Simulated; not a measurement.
# Gd2SeO2 in the Ce2O2S-type structure

The computed numbers are results of PBE+U (U_eff = 6 eV on Gd 4f), scalar-relativistic (collinear spin) in a plane-wave PAW code at 420 eV, Γ-centred 6×6×4 mesh, 0.05 eV Gaussian smearing. The datasets are the program's generated set soft_2.

```cif
data_structure
_symmetry_space_group_name_H-M 'P 1'
_symmetry_Int_Tables_number 1
_cell_length_a 3.9155
_cell_length_b 3.9155
_cell_length_c 6.9270
_cell_angle_alpha 90.000
_cell_angle_beta 90.000
_cell_angle_gamma 120.000
_cell_volume 91.97
loop_
_atom_site_label
_atom_site_type_symbol
_atom_site_fract_x
_atom_site_fract_y
_atom_site_fract_z
_atom_site_occupancy
Gd1 Gd 0.33333 0.66667 0.28964 1
Gd2 Gd 0.66667 0.33333 0.71036 1
O1 O 0.33333 0.66667 0.62570 1
O2 O 0.66667 0.33333 0.37430 1
Se1 Se 0.00000 0.00000 0.00000 1
```

The start was a prototype's sites filled with these elements; the Crystallography Open Database holds the compound in this structure.

The geometry is fixed. Moments are started on Gd in several ways. Signs follow the order of those atoms.

The starts:
- ferromagnetic
- no spin polarisation
- antiferromagnetic in the cell, signs +-

(1) Which start ends lowest?

Answer:

(1) Lowest: antiferromagnetic in the cell, signs +-, though «ferromagnetic» lies within 1.1 meV/atom, too near to part.

| start | largest typed moment (μB) | ΔE (meV/atom) | gap on the mesh (eV) | P (GPa) | final spin moments (μB) |
| --- | --- | --- | --- | --- | --- |
| ferromagnetic | 7.56* | 0.0 | 1.93 | 0.0 | Gd 6.87 |
| no spin polarisation | 0.00 | 3970.3 | metal | 1.6 | none |
| antiferromagnetic in the cell, signs +- | 7.00* | -1.1 | 2.21 | 0.0 | Gd 6.87, -6.87 |

A star marks runs that didn't start from the typed moments alone: they went on from the state of an earlier run.

One antiparallel order alone stands against the parallel one, so the ranking is far from complete.

The atoms aren't at rest in: no spin polarisation (forces up to 0.61 eV/Å), so relaxing would lower that row.

The row without spin polarisation prices the pairing of the open shell's electrons, in one of several fillings that the shell can take under U, not a magnetic ordering energy.

Only orders that fit these small cells were tried, so the real crystal's order may be another.

Hund's first rule gives Gd³⁺ with 7 f electrons 7 unpaired spins, a spin moment of 7 μB; the run has 6.87 μB on Gd (atomic spheres) and 7.05 f electrons on orthogonalised orbitals. The moment is close to the ion's, so in this run the shell is localised and nearly fully polarised.

Scalar-relativistic only: spin–orbit splittings of the heavy atoms' levels are missing. Site moments are of spin, integrated over atomic spheres.

Both spin-polarised solutions are gapped and carry the same local moment, so the moment belongs to the Gd ion and not to a particular magnetic order. The half-filled 4f shell is compact and shielded by the filled 5s and 5p shells. It overlaps little with O and Se states, which leaves only weak exchange between ions and explains the near-degeneracy of the two alignments.

The gap is more sensitive to the order, at 1.93 eV for parallel and 2.21 eV for antiparallel moments. This probably reflects 4f–5d exchange: parallel moments spin-split the Gd 5d-derived conduction states and lower one spin edge, whereas alternating moments largely cancel that shift.

The metallic solution without spin polarisation follows from forcing equal spin populations on an odd-electron 4f shell, and doesn't imply a metallic paramagnet, whose disordered local moments would survive. Both gaps probably underestimate the optical one, since the U on 4f does little to correct a semilocal gap between chalcogen p and Gd 5d states.

Time and hardware: 5 of the runs behind this (inputs of 5 atoms) needed 4.2 to 30 s of wall time each (median 7.2 s), on 4 threads of Arm Neoverse V1. For example: PBE+U fixed-volume relaxation, 6.9 s; PBE+U single point (3 runs), 4.2 to 8.9 s each. Launch command: `dft run input.yaml --threads 4 --pin off --max-ram 8192MiB --backend cpu --events-out ev --progress --plain --runs-dir out`. The times give a sense of scale, and aren't a controlled comparison. The hosts were shared, so the times are rough. The program was a development build.
